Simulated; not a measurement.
The calculation used DFT PBE, scalar-relativistic, plane waves, PAW. All cells share a 420 eV cutoff and Γ-centred k meshes spaced about 0.3 Å⁻¹ or finer (0.25 for metals, 2π included). No spin polarisation in the final relaxations.

Temperature and zero-point effects are left out. All come from trial cells, and lower structures may exist.

Question: These unrelaxed guesses for HfSnGeAu₃ are each relaxed within their symmetry. Order them by the energy at which they end, lowest first.
A.

```cif
data_structure
_symmetry_space_group_name_H-M 'P-6m2'
_symmetry_Int_Tables_number 187
_cell_length_a 5.8841
_cell_length_b 5.8841
_cell_length_c 4.3262
_cell_angle_alpha 90.000
_cell_angle_beta 90.000
_cell_angle_gamma 120.000
_cell_volume 129.72
loop_
_atom_site_label
_atom_site_type_symbol
_atom_site_symmetry_multiplicity
_atom_site_Wyckoff_symbol
_atom_site_fract_x
_atom_site_fract_y
_atom_site_fract_z
_atom_site_occupancy
Hf1 Hf 1 a 0.00000 0.00000 0.00000 1
Sn1 Sn 1 c 0.33333 0.66667 0.00000 1
Ge1 Ge 1 e 0.66667 0.33333 0.00000 1
Au1 Au 3 k 0.66505 0.83253 0.50000 1
```

B.

```cif
data_structure
_symmetry_space_group_name_H-M 'P3m1'
_symmetry_Int_Tables_number 156
_cell_length_a 4.9255
_cell_length_b 4.9255
_cell_length_c 7.2386
_cell_angle_alpha 90.000
_cell_angle_beta 90.000
_cell_angle_gamma 120.000
_cell_volume 152.09
loop_
_atom_site_label
_atom_site_type_symbol
_atom_site_symmetry_multiplicity
_atom_site_Wyckoff_symbol
_atom_site_fract_x
_atom_site_fract_y
_atom_site_fract_z
_atom_site_occupancy
Hf1 Hf 1 a 0.00000 0.00000 0.90978 1
Sn1 Sn 1 c 0.66667 0.33333 0.19660 1
Ge1 Ge 1 a 0.00000 0.00000 0.38553 1
Au1 Au 3 d 0.55239 0.44761 0.47456 1
```

C.

```cif
data_structure
_symmetry_space_group_name_H-M 'P3m1'
_symmetry_Int_Tables_number 156
_cell_length_a 4.3377
_cell_length_b 4.3377
_cell_length_c 7.6929
_cell_angle_alpha 90.000
_cell_angle_beta 90.000
_cell_angle_gamma 120.000
_cell_volume 125.35
loop_
_atom_site_label
_atom_site_type_symbol
_atom_site_symmetry_multiplicity
_atom_site_Wyckoff_symbol
_atom_site_fract_x
_atom_site_fract_y
_atom_site_fract_z
_atom_site_occupancy
Hf1 Hf 1 a 0.00000 0.00000 0.56068 1
Sn1 Sn 1 c 0.66667 0.33333 0.34549 1
Ge1 Ge 1 c 0.66667 0.33333 0.08151 1
Au1 Au 1 a 0.00000 0.00000 0.15920 1
Au2 Au 1 b 0.33333 0.66667 0.20268 1
Au3 Au 1 a 0.00000 0.00000 0.86660 1
```

D.

```cif
data_structure
_symmetry_space_group_name_H-M 'R3m:H'
_symmetry_Int_Tables_number 160
_cell_length_a 7.0577
_cell_length_b 7.0577
_cell_length_c 10.3040
_cell_angle_alpha 90.000
_cell_angle_beta 90.000
_cell_angle_gamma 120.000
_cell_volume 444.49
loop_
_atom_site_label
_atom_site_type_symbol
_atom_site_symmetry_multiplicity
_atom_site_Wyckoff_symbol
_atom_site_fract_x
_atom_site_fract_y
_atom_site_fract_z
_atom_site_occupancy
Hf1 Hf 3 a 0.33333 0.66667 0.31298 1
Sn1 Sn 3 a 0.33333 0.66667 0.94868 1
Ge1 Ge 3 a 0.33333 0.66667 0.69212 1
Au1 Au 9 b 0.44473 0.55527 0.48663 1
```

Answer: B (ends in P3m1, 0 meV/atom), D (ends in R3m, 29 meV/atom), A (ends in P-6m2, 50 meV/atom), C (ends in P3m1, 65 meV/atom).

These runs have no spin–orbit coupling, which can matter for Au and Hf. Cells relaxed within their symmetry can be saddle points. Some structure types and database cells were kept out of the candidates from the start, so a known form may be missing.

Run times: 8 of the runs behind this (PBE cell relaxation; inputs of 6 atoms) needed 1.7 to 10 min of wall time each (median 3.2 min), on one thread of Arm Neoverse V1. Launch command: `dft run input.yaml --threads 1 --pin off --max-ram 2560MiB --backend cpu --events-out ev --progress --plain --runs-dir out`. The hosts were shared, and the program was a development build.
